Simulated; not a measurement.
AlP (h-MgO type) at its r2SCAN geometry, run at 2 levels of theory. Values at 0 K without nuclear motion; spin polarisation is off, and the phase may be a hypothetical one.

The LDA input:
```yaml
crystal:
  lattice:
    - [4.0487832646, 0.0, 0.0]
    - [-2.0243916323, 3.5063491615, 0.0]
    - [0.0, 0.0, 5.5300300817]
  atoms:
    - { symbol: Al, position: [0.3333333333, 0.6666666667, 0.25] }
    - { symbol: Al, position: [0.6666666667, 0.3333333333, 0.75] }
    - { symbol: P, position: [0.6666666667, 0.3333333333, 0.25] }
    - { symbol: P, position: [0.3333333333, 0.6666666667, 0.75] }
kpoints:
  mp_grid: { grid: [12, 12, 6] }
  band_path:
    path:
      - [0.0, 0.0, 0.0]
      - [0.5, 0.0, 0.0]
      - [0.3333333333, 0.3333333333, 0.0]
      - [0.0, 0.0, 0.5]
      - [0.5, 0.0, 0.5]
      - [0.3333333333, 0.3333333333, 0.5]
      - [0.0666666667, 0.0666666667, 0.0]
      - [0.0, 0.0, 0.2]
    npoints: 1
hamiltonian:
  xc: lda
scf:
  occupations: { method: fermi_dirac, width: 0.02 }
  n_extra_bands: 5
output:
  forces: true
  stress: true
  eigenvalues: true
```

Main results, then, where recorded, the levels near the gap in eV from the Fermi energy (columns number the bands from 0), one row a point of the path (Γ, M, K, A, L, H, K–Γ (0.80), Γ–A (0.40)):
```
Crystal: 4 atoms, lattice volume = 78.507 Å³
Symmetry: 24 space group operations
Space group: P63/mmc (ITA 194)
```
```
Basis set: ecut = 420 eV, 1519 PW (Γ)
k-points: 76 of 864
SCF 1 converged in 6 iterations: F = -2479.006061 eV  dr2 = 7.36e-10
Free energy (F): -2479.006061 eV
Internal energy: -2479.004982 eV  (E = F + TS)
E sigma→0 (E₀):  -2479.005521 eV
Entropy (-TS):   -0.001079 eV (-0.270 meV/atom)
Fermi energy:    6.182802 eV
--- Stress (GPa, compression-positive) ---
       -1.561367       0.000000       0.000000
        0.000000      -1.561367       0.000000
        0.000000       0.000000      -2.930670
  P = ⅓ Tr σ = -2.0178 GPa (-20.178 kbar)
```
```tsv
band_3	band_4	band_5	band_6	band_7	band_8	band_9	band_10
-2.811	-2.811	-1.239	-1.239	-0.743	0.732	2.359	2.562
-5.085	-4.034	-3.912	-2.458	-1.807	-0.250	2.753	4.314
-5.421	-5.421	-3.209	-3.209	-2.981	2.190	3.872	3.872
-2.811	-2.119	-2.119	-2.119	-2.119	1.060	1.060	3.061
-6.732	-3.081	-3.081	-1.253	-1.253	1.546	1.546	2.519
-6.673	-4.526	-4.526	-0.507	-0.507	2.411	2.411	4.683
-3.726	-3.044	-1.861	-1.328	0.122	0.384	2.258	2.979
-2.690	-2.690	-1.424	-1.424	-0.465	-0.356	2.567	2.567
```

With LDA the bands overlap by 0.56 eV (counted from 1, band 8 peaks at K–Γ (0.75 of the way from K) and band 9 bottoms out at Γ–A (0.40 of the way from Γ)): no gap.

Question: In the first input these blocks are replaced (the band path and keys that only write files left aside):
```yaml
hamiltonian:
  xc: r2scan
```
What comes out?

Answer:
```
Basis set: ecut = 500 eV, 2019 PW (Γ)
k-points: 76 of 864
SCF 1 converged in 6 iterations: F = -2600.854472 eV  dr2 = 4.29e-9
Free energy (F): -2600.854472 eV
Internal energy: -2600.853966 eV  (E = F + TS)
E sigma→0 (E₀):  -2600.854219 eV
Entropy (-TS):   -0.000506 eV (-0.127 meV/atom)
Fermi energy:    6.506387 eV
--- Stress (GPa, compression-positive) ---
       -0.012977       0.000000       0.000000
        0.000000      -0.012977       0.000000
        0.000000       0.000000       0.088576
  P = ⅓ Tr σ = 0.0209 GPa (0.209 kbar)
```
```tsv
band_3	band_4	band_5	band_6	band_7	band_8	band_9	band_10
-3.197	-3.197	-1.534	-1.534	-0.484	0.605	2.744	2.744
-5.394	-4.415	-4.320	-2.730	-2.111	-0.096	3.079	4.475
-5.719	-5.719	-3.545	-3.545	-3.310	2.350	4.156	4.156
-3.040	-2.466	-2.466	-2.466	-2.466	1.355	1.355	3.241
-7.134	-3.445	-3.445	-1.468	-1.468	1.764	1.764	2.733
-7.067	-4.891	-4.891	-0.737	-0.737	2.615	2.615	4.950
-4.053	-3.428	-2.117	-1.620	0.238	0.325	2.443	3.177
-3.069	-3.069	-1.731	-1.731	-0.422	-0.199	2.741	2.741
```
With r2SCAN the bands overlap by 0.44 eV (counted from 1, band 8 peaks at K–Γ (0.80 of the way from K) and band 9 bottoms out at Γ–A (0.40 of the way from Γ)): no gap. The mean stress is close to zero (0.02 GPa).

Totals of different functionals can't be compared.

Overlapping bands make a metal at that level, for which these meshes are coarse; small forces, stresses and energy differences are uncertain.

Run times: 5 timed runs behind this (inputs of 4 atoms) needed 10 to 83 s of wall time each (median 25 s), on 2 threads (processor not recorded). For example: LDA single point, 10 s; r2SCAN single point, 25 s; r2SCAN relaxation, 53 s. Launch command: `dft run input.yaml --threads 2 --pin off --max-ram 2211MiB --backend cpu --events-out ev --progress --plain --runs-dir out`. Each time covers all that its run computed. The program was a development build.
